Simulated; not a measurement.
Two states of GdPdAu$_{2}$

```xyz
4
Lattice="0.0210 3.3843 3.3977 3.4024 -0.0338 3.4525 3.3498 3.3866 0.0188" Properties=species:S:1:pos:R:3 pbc="T T T"
Gd    3.3593    3.3161    3.3072
Au    0.0655    3.3608    3.3859
Pd    1.6532    1.7392    1.7027
Au    5.0414    5.0582    5.2290
```

Single point with PBE. Cutoff 420 eV, PAW datasets, 5×5×5 (shifted by 0, 0, 0.5 steps) k mesh, fermi-dirac filling (width 0.1 eV).

State A: Gd1 up (collinear spin). State B: no moments (no spin polarisation).

Compare the two self-consistent states.

State A is lower by 1911.9 meV an atom at zero smearing; in free energy at this smearing B lies +1809.6 meV an atom from A.

```csv
state,free energy (meV/atom),largest moment in a small sphere (μB),net moment (μB/cell),gap on mesh (eV),pressure (GPa),largest force (eV/Å)
A,0.0,6.91,7.10,metal,3.7,1.22
B,1809.6,0.00,0.00,metal,3.0,1.16
```

Origin: a cell with a point defect, so it need not be a known compound. Caveats: the k mesh is coarse if the cell is a metal; f shells without a U or exact exchange are poorly placed; open f shell without moments.

Of two timed runs behind this (inputs of 4 atoms), the shorter needed 62 s of wall time and the longer 96 s, on one thread (processor not recorded). The program was a development build.
